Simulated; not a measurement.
**La started on an Al site in wurtzite AlN, 96 atoms, charge 0**

All numbers come from an electronic-structure code (PAW, plane waves, no spin–orbit coupling) at the single k point (¼, ¼, ¼) without its symmetry partners. The atoms were relaxed with PBEsol in a fixed cell; other functionals are single points on those atoms unless said otherwise. The valence top and gap of the host come from its small cell on a dense mesh, with the band extrema sought between the mesh points, lined up by the mean potential, PBEsol gap 4.09 eV, HSE06 gap 5.54 eV.

Relaxed structure:

```
Al N La
1.0
     9.34145    0.00000    0.00000
     0.00000   10.78657    0.00000
     0.00000    0.00000    9.96706
Al N La
47 48 1
Direct
  0.16512 0.08219 0.24850
  0.16567 0.08277 0.74774
  0.99981 0.33358 0.24935
  0.99985 0.33294 0.74704
  0.49984 0.08229 0.24863
  0.49986 0.08369 0.74685
  0.32718 0.32955 0.23973
  0.32959 0.33078 0.76134
  0.16625 0.58338 0.24834
  0.16733 0.58292 0.74698
  0.99986 0.83247 0.24741
  0.99986 0.83192 0.74869
  0.83454 0.08219 0.24853
  0.83403 0.08276 0.74771
  0.67252 0.32954 0.23970
  0.67014 0.33078 0.76134
  0.49986 0.59114 0.23923
  0.49985 0.58746 0.76137
  0.33186 0.83488 0.24842
  0.33324 0.83408 0.74758
  0.83344 0.58343 0.24837
  0.83239 0.58292 0.74696
  0.66784 0.83488 0.24842
  0.66648 0.83408 0.74758
  0.99984 0.16661 0.49730
  0.99986 0.16697 0.99779
  0.32651 0.16082 0.49652
  0.33237 0.16254 0.99935
  0.16192 0.41420 0.49722
  0.16347 0.41765 0.99925
  0.99989 0.66450 0.49799
  0.99987 0.66600 0.99805
  0.67322 0.16083 0.49647
  0.66737 0.16254 0.99933
  0.49988 0.41670 0.99620
  0.33138 0.67580 0.49641
  0.32983 0.66930 0.99932
  0.16256 0.91589 0.49888
  0.16558 0.91646 0.99759
  0.83774 0.41423 0.49719
  0.83629 0.41769 0.99924
  0.66833 0.67579 0.49645
  0.66993 0.66931 0.99930
  0.49988 0.91822 0.49733
  0.49988 0.91632 0.99789
  0.83720 0.91588 0.49886
  0.83417 0.91647 0.99760
  0.99983 0.16741 0.18876
  0.99986 0.16664 0.68833
  0.33288 0.16156 0.18747
  0.33273 0.16776 0.68897
  0.16310 0.41859 0.18727
  0.16886 0.41569 0.68920
  0.99986 0.66618 0.18913
  0.99986 0.66540 0.68839
  0.66681 0.16155 0.18744
  0.66698 0.16775 0.68895
  0.49984 0.41726 0.19505
  0.49989 0.41666 0.73320
  0.32839 0.66956 0.18728
  0.33504 0.66622 0.68871
  0.16515 0.91655 0.18784
  0.16560 0.91591 0.68946
  0.83656 0.41866 0.18726
  0.83089 0.41567 0.68919
  0.67132 0.66957 0.18726
  0.66467 0.66623 0.68874
  0.49985 0.91571 0.18906
  0.49987 0.91699 0.68815
  0.83457 0.91655 0.18786
  0.83414 0.91590 0.68944
  0.16147 0.07868 0.43884
  0.16528 0.08250 0.93793
  0.99981 0.33279 0.43955
  0.99987 0.33314 0.93701
  0.49983 0.08520 0.44002
  0.49985 0.08267 0.93736
  0.30520 0.31740 0.42500
  0.32896 0.33044 0.95010
  0.16885 0.58237 0.44020
  0.16645 0.58331 0.93735
  0.99988 0.82954 0.43854
  0.99986 0.83208 0.93883
  0.83819 0.07870 0.43887
  0.83442 0.08250 0.93789
  0.69460 0.31736 0.42489
  0.67077 0.33047 0.95009
  0.49985 0.61667 0.42411
  0.49986 0.58829 0.95016
  0.32983 0.84043 0.43902
  0.33269 0.83453 0.93783
  0.83081 0.58248 0.44028
  0.83328 0.58332 0.93731
  0.66988 0.84044 0.43901
  0.66704 0.83455 0.93783
  0.49990 0.41893 0.49982
```

Chemical potentials μ are those of reference phases of the elements at zero temperature by the same functional (the usual solids, diamond for C, grey Sn, and the molecules H2, N2, O2, F2, Cl2, Br2 and S8).

```
functional  E(defect) − E(host) − Σ nμ + q·E_VBM (eV)  monopole (eV)  alignment (eV)  formation energy at E_F = VBM (eV)  moment (μB)                         wall time, shared host
    PBEsol                                       3.01           0.00            0.00                                3.01  0 (no spin)  62 s on 7 threads of Neoverse-V2 (relaxation)
     HSE06                                       3.18           0.00            0.00                                3.18  0 (no spin)            5.1 min on 7 threads of Neoverse-V2
```

HSE06 one-electron levels near the gap (the ten most localised at most), from the host's valence top:

| level (eV) | spin | filling | atoms sharing it | element of the atom with most weight |
| --- | --- | --- | --- | --- |
| -0.24 | both | 2.00 | 59.8 | spread |
| -0.17 | both | 2.00 | 61.4 | spread |
| 0.02 | both | 2.00 | 11.1 | N |
| 0.22 | both | 2.00 | 11.6 | N |
| 0.32 | both | 2.00 | 7.5 | N |
| 0.45 | both | 2.00 | 8.1 | N |

All elements are taken at their own reference at once; growth conditions shift these energies, within the limits that competing phases set.

One k point and a cell of this size can leave errors of several tenths of an eV in such numbers.
